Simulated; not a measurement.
The numbers come from plane-wave PAW DFT: r2SCAN, collinear spin, 500 eV, 6×6×6 Γ-centred k points, fermi-dirac occupations (width 0.1 eV). Nothing was relaxed.

Computed maps in the lattice plane spanned by a (left to right, 3.78 Å, 11 points from zero) and b (bottom to top, 3.78 Å, 11 points from zero), 90° apart, at height 0.500 along c. The fields are smooth PAW ones with compensation charges, not the true ones near nuclei.

Valence density. Digits on a logarithmic scale: 0 up to 0.03 e/Å³, each further digit a factor of 1.6, 9 from 1.3 e/Å³ up:
```
67999655665
69999866666
79999866666
69999765665
56887656665
55666567886
65665679999
76666689999
66666689999
65665569997
56676556766
```

Q: The cell is CaNi2P2. Which atoms lie within 0.2 Å of this plane, and where (fractions of a and b)?

A: Ni at (0.75, 0.25), Ni at (0.25, 0.75). The whole cell:
```
P Ni Ca
1.0
     0.00000    3.78365    0.00000
     3.78365    0.00000    0.00000
     1.89183    1.89183   -4.90010
P Ni Ca
2 2 1
Cartesian
  1.8918 1.8918 -1.3299
  3.7837 3.7837 -3.5702
  1.8918 3.7837 -2.4500
  3.7837 1.8918 -2.4500
  0.0000 0.0000 0.0000
```

The state carries no moments; the state need not be the lowest.

Origin: a known structure type with other elements, at an estimated volume, so it need not be a known compound.

Timing: the run behind this (5 atoms in its input) needed 3.7 min of wall time on one thread (processor not recorded). The program was a development build.
